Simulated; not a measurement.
Method: DFT PBE, scalar-relativistic, plane waves, PAW. The screen uses 420 eV, coarse Γ-centred meshes (up to 0.6 Å⁻¹ on the start cell), Gaussian smearing of 0.15 eV, tolerances of 0.08 eV/Å and 0.8 GPa and 16 steps at most, with the symmetry of each start kept. No spin polarisation. Energies are free energies per atom, good to about 0.1 eV/atom between metallic cells, end volumes are rough, and groups of ends are read at 0.1 Å.

Two unrelaxed guesses for MoH6:

A.

```
CELL_PARAMETERS angstrom
3.57361 0.00000 0.00000
0.00000 3.57361 0.00000
0.00000 0.00000 5.57067
ATOMIC_POSITIONS crystal
H 0.33798 0.00000 0.00000
H 0.66202 0.00000 0.00000
H 0.00000 0.33798 0.00000
H 0.00000 0.66202 0.00000
H 0.50000 0.50000 0.00000
H 0.00000 0.00000 0.50000
Mo 0.50000 0.50000 0.50000
```

B.

```
CELL_PARAMETERS angstrom
5.59821 0.00000 0.00000
0.00000 2.57616 2.17197
0.00000 -2.57616 2.17197
ATOMIC_POSITIONS crystal
H 0.74061 0.84659 0.09635
H 0.25939 0.09635 0.84659
H 0.74061 0.09635 0.84659
H 0.25939 0.84659 0.09635
H 0.50000 0.66880 0.03707
H 0.50000 0.03707 0.66880
Mo 0.50000 0.18360 0.18360
```

Question: Which is lower as given, and which after relaxing?

Answer: As given, B is lower by 1.08 eV/atom. Relaxed, B is lower by 0.58 eV/atom, so the order holds. A goes from P4/mmm at 10.2 Å³/atom to P4/mmm at 6.3 Å³/atom and gains 0.62 eV/atom. B goes from Amm2 at 8.9 Å³/atom to Amm2 at 8.0 Å³/atom and gains 0.12 eV/atom. The closest pair in A goes from H–H at 1.16 Å to H–H at 0.85 Å. The closest pair in B goes from H–H at 1.29 Å to H–H at 1.09 Å. At the end: counting H atoms around Mo (those within 1.25 times the shortest such distance or 1.15 times the sum of covalent radii), A has Mo 4 and B has Mo 8. A holds H–H pairs (shortest 0.85 Å); in B the shortest H–H distance is 1.09 Å. The lowest end among all the guesses of this search lies 0.28 eV/atom under the better of the two.

No dispersion correction is applied, so the spacing and binding between layers, chains or molecules are poorly described (P4/mmm, Amm2), and this can change margins and order among such cells. With hydrogen, zero-point motion can shift such differences by 10 meV/atom or more.

Time and hardware: of two of the runs behind this (PBE cell relaxation; inputs of 7 atoms), the shorter needed 10 s of wall time and the longer 15 s, on one thread of Intel Xeon at 2.7 GHz. Launch command: `dft run input.yaml --threads 1 --pin off --max-ram 2560MiB --backend cpu --events-out ev --progress --plain --runs-dir out`. The hosts were shared, so the times are rough. The program was a development build.
